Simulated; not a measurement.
# LiIrS$_{2}$: computed properties

Computed with DFT PBE, scalar-relativistic, plane waves, PAW.

Settings: cutoff 420 eV, Γ-centred mesh 10×10×16 on the computed 4-atom cell, Gaussian smearing of 0.10 eV; no spin polarisation.

The structure is relaxed at this level of theory with its symmetry kept, and needn't be the ground state of this composition.

```yaml
crystal:
  lattice:
    - [4.38136, 0.00000, 0.00000]
    - [0.00000, 4.38136, 0.00000]
    - [0.00000, 0.00000, 2.88956]
  atoms:
    - { symbol: Li, position: [0.00000, 0.00000, 0.00000] }
    - { symbol: Ir, position: [0.50000, 0.50000, 0.00000] }
    - { symbol: S, position: [0.00000, 0.50000, 0.50000] }
    - { symbol: S, position: [0.50000, 0.00000, 0.50000] }
```

- Space group: P4/mmm (No. 123)
- Volume per atom: 93.6 bohr³
- Formation energy from the elements' standard states (uncorrected): -0.133 eV/atom
- Kohn–Sham band gap: none (metal)
- Density of states at the Fermi level: 2.0 states/eV per cell
- Orbital (Löwdin) character within 0.5 eV of the Fermi level: S 3p 47 %, Ir 5d 44 %
- Bader charge by site (e): Li (1 in the cell) 0.88, Ir (1 in the cell) 0.23, S (2 in the cell) -0.55

Spin-orbit coupling is left out, which matters for the bands of heavy elements.

A magnetic start lost its moments in a first run, so spin was left out; other magnetic orders weren't tried.

The cell was found from a structure generator's guess, not taken from experiment. Löwdin shares on free-atom orbitals overweight diffuse shells.

Wall times with 4 atoms in the input, where recorded: PBE single point (2 runs), 2.1 to 24 s each; PBE cell relaxation, 15 s. They ran on one thread of AMD EPYC 9R45 (Zen 5). Launch command: `dft run input.yaml --threads 1 --pin off --max-ram 2048MiB --backend cpu --events-out ev --progress --plain --runs-dir out`. This isn't a like-for-like benchmark. The hosts were shared with other jobs. The program was a development build.
